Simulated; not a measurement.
Theory: DFT PBE, scalar-relativistic, plane waves, PAW. Cutoff 420 eV, Γ-centred meshes of about 0.25 Å⁻¹ or finer for metals and 0.3 Å⁻¹ for insulators (2π included), Gaussian smearing. No spin polarisation.

All energies are static (0 K, no zero-point motion).

Two relaxed structures of Si₄Br₃:

A.

```xyz
14
Lattice="6.7325 0.0000 0.0000 -3.3662 5.8305 0.0000 0.0000 0.0000 13.5760" Properties=species:S:1:pos:R:3 pbc="T T T"
Si    1.1222    1.9437   13.3578
Si   -1.1222    1.9437    0.2182
Si    2.2444    0.0000    0.2182
Si    2.2441    3.8868    0.2182
Si   -2.2441    3.8868   13.3578
Si    4.4881    0.0000   13.3578
Si    0.0000    0.0000    5.6083
Si    0.0000    0.0000    7.9676
Br    4.6372    0.0000    4.8754
Br    1.0477    1.8146    4.8754
Br   -2.3186    4.0159    4.8754
Br   -1.0477    1.8146    8.7006
Br    2.3186    4.0159    8.7006
Br    2.0953    0.0000    8.7006
```

B.

```xyz
14
Lattice="3.9477 0.0000 0.0000 -1.9739 3.4188 0.0000 0.0000 0.0000 29.6950" Properties=species:S:1:pos:R:3 pbc="T T T"
Si    0.0000    2.2792   10.7846
Si    0.0000    0.0000   10.0677
Si    0.0000    0.0000   19.6273
Si    1.9739    1.1396   18.9104
Si    0.0000    2.2792    1.9312
Si    1.9739    1.1396   27.7638
Si    0.0000    0.0000    1.1865
Si    0.0000    0.0000   28.5085
Br    0.0000    2.2792   13.0334
Br    0.0000    0.0000    7.8189
Br    0.0000    0.0000   21.8761
Br    1.9739    1.1396   16.6616
Br    0.0000    2.2792    4.1781
Br    1.9739    1.1396   25.5169
```

**Question.** Which form is favoured at zero pressure, and by what margin per atom?

**Answer.** B is lower, by 203 meV/atom. A has space group P-31m (No. 162), 38.1 Å³/atom and no gap on its mesh; B has space group P-3m1 (No. 164), 28.6 Å³/atom and a gap of 1.02 eV. Counting Br atoms around Si (those within 1.25 times the shortest such distance or 1.15 times the sum of covalent radii; a plus sign parts nearer from farther groups; the shortest distance is added where it is long for a bond; a slash parts the counts of unlike sites), A has Si 3/4+9 from 5.1 Å and B has Si 1/3 from 3.8 Å. A and B both hold Si–Si nets. In A, Si on a site of symmetry m has 3 Si at 2.29 Å; Si on a site of symmetry 3m has 3 Br at 2.22 Å and 1 Si at 2.36 Å; Br has 1 Si at 2.22 Å. In B, Si on its first site has 1 Br at 2.25 Å and 3 Si at 2.39 Å; Si on its second site is surrounded by 1 Br at 2.25 Å and 3 Si at 2.39 Å; Br on its first site has 1 Si at 2.25 Å; 4 more sites not described. Both come from trial cells of a structure search.

Weakly bound directions are ill-defined at this level, which has no dispersion term (P-31m, P-3m1), and this can change margins and order among such cells. Kohn–Sham gaps at this level usually fall short of measured ones. The zero gap of P-31m may come from the functional, which often closes small gaps, or the cell may be a true semimetal. With atoms moved at random, B came back. A had no clear such test and can be a saddle point.

Wall times, where recorded: PBE cell relaxation (2 runs, 14 atoms), 1.8 to 3.2 min each on one thread; PBE phonon run, 16 min on 3 threads. They ran on Arm Neoverse V2. Launch command of the longest: `dft run input.yaml --threads 3 --pin off --max-ram 7680MiB --backend cpu --events-out ev --progress --plain --runs-dir out`. This isn't a like-for-like benchmark. The hosts were shared, so the times are rough. The program was a development build.
